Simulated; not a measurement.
Method: DFT PBE, scalar-relativistic, plane waves, PAW. Settings: cutoff 420 eV, Γ-centred meshes spaced at most about 0.3 Å⁻¹, and about 0.25 Å⁻¹ or finer for metals (2π included), Gaussian smearing. Spin is collinear in cells that carry moments; the others ran without spin or lost their moments.

Energies over the elements count from the elements' standard structures at the same level (O₂ as a molecule), with no fitted energy shifts.

All energies are static (0 K, no zero-point motion). Only the structures computed here compete, so a lower one can exist. Spin–orbit coupling, which can matter for Au and Re, is left out. An odd number of electrons in the primitive cell allows no gap without spin; a larger cell or a magnetic state could open one. The cell is a metal run without spin; a magnetic state may lie lower.

A search for ReAu2O4 gave 4 distinct relaxed structures. Coordination counts O atoms around Au and Re (those within 1.25 times the shortest such distance or 1.15 times the sum of covalent radii; the shortest distance is added where it is long for a bond). Cells relaxed within their symmetry can be saddle points.

Task: What is the best candidate for ReAu2O4?

Result: The one with space group I4/mmm (No. 139), reached from: Li2MnBr4 type (I4/mmm). It has a = 3.805 Å, c = 14.755 Å, 15.3 Å³/atom, no gap on the mesh. Around Re lie 6 O at 1.85–1.90 Å; Au is surrounded by 4 O at 2.64 Å and 4 Au at 2.69 Å; around O on a site of symmetry 4mm lie 1 Re at 1.85 Å, 4 Au at 2.64 Å and 4 O at 2.66 Å; O on a site of symmetry mmm is surrounded by 2 Re at 1.90 Å. Its energy over the elements is −0.67 eV/atom. It lies below the elements, which doesn't yet make it stable against other compounds or structures. An observed structure of this formula, if there is one, may be missing.

```yaml
crystal:
  lattice:
    - [-1.90247, 1.90247, 7.37734]
    - [1.90247, -1.90247, 7.37734]
    - [1.90247, 1.90247, -7.37734]
  atoms:
    - { symbol: Re, position: [0.50000, 0.50000, 0.00000] }
    - { symbol: Au, position: [0.75000, 0.25000, 0.50000] }
    - { symbol: Au, position: [0.25000, 0.75000, 0.50000] }
    - { symbol: O, position: [0.37447, 0.37447, 0.00000] }
    - { symbol: O, position: [0.62553, 0.62553, 0.00000] }
    - { symbol: O, position: [0.00000, 0.50000, 0.50000] }
    - { symbol: O, position: [0.50000, 0.00000, 0.50000] }
```

Task: How much higher is the F-43m structure with 16.9 Å³/atom and coordination Re 4, Au 12 from 3.2 Å (reached from: random cell)?

Result: 235 meV/atom. It has no gap on its mesh.

Task: How much higher is the I4/mmm structure with 22.4 Å³/atom and coordination Re 4, Au 2 (reached from: random cell)?

Result: 144 meV/atom. It has no gap on its mesh.
